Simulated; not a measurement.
The numbers come from plane-wave PAW DFT: PBE, no spin polarisation, 420 eV, 6×6×6 Γ-centred k points, fermi-dirac occupations (width 0.1 eV). Nothing was relaxed.

Computed maps in the lattice plane spanned by a (left to right, 3.80 Å, 12 points from zero) and b (bottom to top, 3.80 Å, 12 points from zero), 90° apart, at height 0.500 along c. The fields are smooth PAW ones with compensation charges, not the true ones near nuclei.

Valence density. Digits on a logarithmic scale: 0 up to 0.03 e/Å³, each further digit a factor of 1.6, 9 from 1.3 e/Å³ up:
```
679997655555
699999655555
799999755555
699999655555
679997655555
666766666766
655555679997
655555699999
755555799999
655555699999
655555679997
666766666766
```

The cell is YbFe2Si2. Which atoms lie within 0.2 Å of this plane, and where (fractions of a and b)?

Fe at (0.75, 0.25), Fe at (0.25, 0.75). The whole cell:
```
CELL_PARAMETERS angstrom
0.00000 3.80322 0.00000
3.80322 0.00000 0.00000
1.90161 1.90161 -5.08157
ATOMIC_POSITIONS crystal
Si 0.37500 0.37500 0.25000
Si 0.62500 0.62500 0.75000
Fe 0.75000 0.25000 0.50000
Fe 0.25000 0.75000 0.50000
Yb 0.00000 0.00000 0.00000
```

Origin: a known structure type with other elements, at an estimated volume, so it need not be a known compound. Caveats: no spin polarisation, so a magnetic state may lie lower; f levels without a U or exact exchange are poorly placed.

The run behind this (5 atoms in its input) took 48 s of wall time on one thread (processor not recorded). The program was a development build.
